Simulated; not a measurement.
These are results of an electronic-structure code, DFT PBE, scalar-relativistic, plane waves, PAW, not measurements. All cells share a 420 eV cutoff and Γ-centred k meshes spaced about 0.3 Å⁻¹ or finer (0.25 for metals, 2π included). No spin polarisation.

Temperature and zero-point effects are left out.

Two forms of Hf7S were relaxed alike.

A.

```xyz
8
Lattice="3.2640 0.0000 0.0000 -1.6320 2.8267 0.0000 0.0000 0.0000 18.7233" Properties=species:S:1:pos:R:3 pbc="T T T"
Hf    0.0000    0.0000    9.3616
Hf    0.0000    1.8845    6.8299
Hf    1.6320    0.9422   11.8933
Hf    0.0000    1.8845   14.4622
Hf    1.6320    0.9422   16.8984
Hf    0.0000    1.8845    1.8249
Hf    1.6320    0.9422    4.2610
S     0.0000    0.0000    0.0000
```

B.

```xyz
8
Lattice="5.5471 0.0000 0.0000 0.0000 5.5471 0.0000 0.0000 0.0000 5.5471" Properties=species:S:1:pos:R:3 pbc="T T T"
Hf    4.1841    2.7736    0.0000
Hf    1.3630    2.7736    0.0000
Hf    0.0000    4.1841    2.7736
Hf    0.0000    1.3630    2.7736
Hf    2.7736    0.0000    4.1841
Hf    2.7736    0.0000    1.3630
Hf    0.0000    0.0000    0.0000
S     2.7736    2.7736    2.7736
```

Task: Which is lower in energy, and by how much?

Result: A is lower, by 263 meV/atom. A has space group P-3m1 (No. 164), 21.6 Å³/atom and no gap on its mesh; B has space group Pm-3 (No. 200), 21.3 Å³/atom and no gap. Counting Hf atoms around S (those within 1.25 times the shortest such distance or 1.15 times the sum of covalent radii, 1.27 where that leaves under three), A has S 6 and B has S 12. Both come from trial cells of a structure search, whose lowest cell (P-6m2, 21.5 Å³/atom) lies 70 meV/atom below the lower of the two.

Spin–orbit coupling, which can matter for Hf, is left out. Cells relaxed within their symmetry can be saddle points. Some structure types and database cells were kept out of the candidates from the start, so a known form may be missing.

Timing: 3 of the runs behind this (PBE cell relaxation; inputs of 8 atoms) took 78 s to 3.4 min of wall time each, on one thread of Intel Xeon 6975P-C (Granite Rapids). Launch command: `dft run input.yaml --threads 1 --pin off --max-ram 2560MiB --backend cpu --events-out ev --progress --plain --runs-dir out`. The hosts were shared, so the times are rough. The program was a development build.
